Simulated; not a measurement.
Level of theory: DFT PBE, scalar-relativistic, plane waves, PAW. Several structures of Sc2Al3As3 were relaxed, and the powder pattern of one of them was computed from 10° to 70° in 2θ (λ = 1.5406 Å; lines under 1 % are left out).

Cu Kα1 powder pattern (kinematic, no thermal factors).
```
2θ (°)  relative intensity
 13.48                  10
 20.28                   3
 27.15                   9
 27.31                   4
 28.15                  11
 30.57                 100
 34.25                 100
 38.88                  14
 44.24                  57
 48.26                  62
 48.79                   4
 50.16                  21
 50.34                   2
 52.86                   2
 55.99                  12
 56.25                   8
 56.55                   3
 56.81                   2
 58.21                  15
 60.51                  18
 63.39                   2
 63.63                   3
 67.53                  15
```

Question: Which structure gives it?
A.

Space group P-3m1 (No. 164). a = 3.768 Å, b = 3.768 Å, c = 13.129 Å, α = 90.00°, β = 90.00°, γ = 120.00°
| atom | site | symmetry | x | y | z |
| --- | --- | --- | --- | --- | --- |
| Sc | 2d | 3m. | 0.3333 | 0.6667 | 0.1203 |
| Al | 2d | 3m. | 0.6667 | 0.3333 | 0.6414 |
| Al | 1b | -3m. | 0.0000 | 0.0000 | 0.5000 |
| As | 2d | 3m. | 0.6667 | 0.3333 | 0.2534 |
| As | 1a | -3m. | 0.0000 | 0.0000 | 0.0000 |

B.

Space group P4/mmm (No. 123). a = 3.959 Å, b = 3.959 Å, c = 9.789 Å, α = 90.00°, β = 90.00°, γ = 90.00°
```csv
atom,site,symmetry,x,y,z
Sc,2h,4mm,0.5000,0.5000,0.7194
Al,1a,4/mmm,0.0000,0.0000,0.0000
Al,2e,mmm.,0.0000,0.5000,0.5000
As,2g,4mm,0.0000,0.0000,0.7233
As,1c,4/mmm,0.5000,0.5000,0.0000
```

C.

Space group Pmmm (No. 47). a = 3.697 Å, b = 3.880 Å, c = 10.374 Å, α = 90.00°, β = 90.00°, γ = 90.00°
```json
{"atom": "Sc", "site": "2q", "symmetry": "mm2", "x": "0.0000", "y": "0.0000", "z": "0.2816"}
{"atom": "Al", "site": "1b", "symmetry": "mmm", "x": "0.5000", "y": "0.0000", "z": "0.0000"}
{"atom": "Al", "site": "1g", "symmetry": "mmm", "x": "0.0000", "y": "0.5000", "z": "0.5000"}
{"atom": "Al", "site": "1e", "symmetry": "mmm", "x": "0.0000", "y": "0.5000", "z": "0.0000"}
{"atom": "As", "site": "2t", "symmetry": "mm2", "x": "0.5000", "y": "0.5000", "z": "0.2005"}
{"atom": "As", "site": "1d", "symmetry": "mmm", "x": "0.5000", "y": "0.0000", "z": "0.5000"}
```

Answer: A. Its strongest line, at 2θ = 34.25°, has d = λ/(2 sin θ) = 2.616 Å and is the (1 0 3) reflection of the conventional P-3m1 cell with a = 3.768 Å, c = 13.129 Å. The others have their strongest lines at 31.9° (B); 37.8° (C).

The cells needn't be stable.
